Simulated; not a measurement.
Elements on the sites of an ideal rock salt lattice, at a guessed lattice constant:

```
CELL_PARAMETERS angstrom
-4.40900 -4.40900 0.00000
0.00000 4.40900 4.40900
-4.40900 4.40900 -4.40900
ATOMIC_POSITIONS crystal
C 0.16667 0.33333 0.83333
C 0.66667 0.33333 0.83333
C 0.50000 0.50000 0.50000
C 0.00000 0.50000 0.50000
C 0.33333 0.66667 0.16667
C 0.83333 0.66667 0.16667
C 0.16667 0.83333 0.83333
C 0.66667 0.83333 0.83333
C 0.50000 0.00000 0.50000
C 0.00000 0.00000 0.50000
C 0.33333 0.16667 0.16667
C 0.83333 0.16667 0.16667
Ti 0.00000 0.00000 0.00000
Ti 0.83333 0.16667 0.66667
Ti 0.50000 0.50000 0.00000
Ti 0.16667 0.83333 0.33333
V 0.50000 0.00000 0.00000
V 0.66667 0.33333 0.33333
V 0.16667 0.33333 0.33333
V 0.83333 0.66667 0.66667
Mo 0.33333 0.16667 0.66667
Mo 0.00000 0.50000 0.00000
Mo 0.33333 0.66667 0.66667
Mo 0.66667 0.83333 0.33333
```

Cell and atoms were relaxed without symmetry on coarser meshes and computed once more. Theory: DFT r2SCAN, scalar-relativistic, plane waves, PAW.

Settings: cutoff 500 eV, Γ-centred mesh 6×6×5 on the computed 24-atom cell, Gaussian smearing of 0.10 eV; no spin polarisation.

The relaxation ran on 3×3×2 (shifted) k points with a smearing of 0.1 eV, from sites shaken by 0.02 Å.

Task: What does the relaxation give?

Result: A volume of 9.77 Å³/atom and no gap on the mesh. It lies 0.49 eV/atom below the elements' standard states (static lattices, no corrections for gases). The atoms leave their sites by 0.03 Å (root mean square) and 0.06 Å at most, and the cell stretches by up to 0.2 % at fixed volume.

```xyz
24
Lattice="-4.2710 -4.2706 0.0006 0.0014 4.2686 4.2760 -4.2792 4.2794 -4.2882" Properties=species:S:1:pos:R:3 pbc="T T T"
C    -4.2783    4.2768   -2.1562
C    -6.4147    2.1471   -2.1495
C    -4.2754    2.1053   -0.0047
C    -6.3713    0.0032   -0.0060
C    -2.1417    2.1359    2.1307
C    -4.2770    0.0072    2.1085
C    -4.2823    6.4270   -0.0182
C    -6.4197    4.2786   -0.0113
C    -4.2782    0.0025   -2.1006
C    -2.1423    6.4077    2.1299
C    -2.1644    0.0030   -0.0048
C    -4.2732   -2.1100   -0.0011
Ti   -4.2786    4.2797   -4.2860
Ti   -6.4119    0.0080   -2.1425
Ti   -2.1389    0.0029    2.1335
Ti   -2.1430    4.2706    2.1300
V    -2.1450   -2.1163    0.0062
V    -4.3222   -0.0182   -0.0356
V    -2.1512    2.1231   -0.0167
V    -6.4021    2.1398   -0.0064
Mo   -4.2727    2.1270   -2.1522
Mo   -4.2728   -2.1145    2.1107
Mo   -4.2448    4.3074    0.0132
Mo   -4.2822    2.1303    2.1578
```

The final mesh leaves forces up to 0.17 eV/Å and stresses up to 0.4 GPa: the relaxation ran on a coarser mesh, so the cell's shape, its bonds and its energy belong partly to that mesh.

Cost: 2 runs of about 31 core-minutes in all (earlier runs that led there not counted), on Intel Xeon Platinum 8488C (Sapphire Rapids) (shared hosts).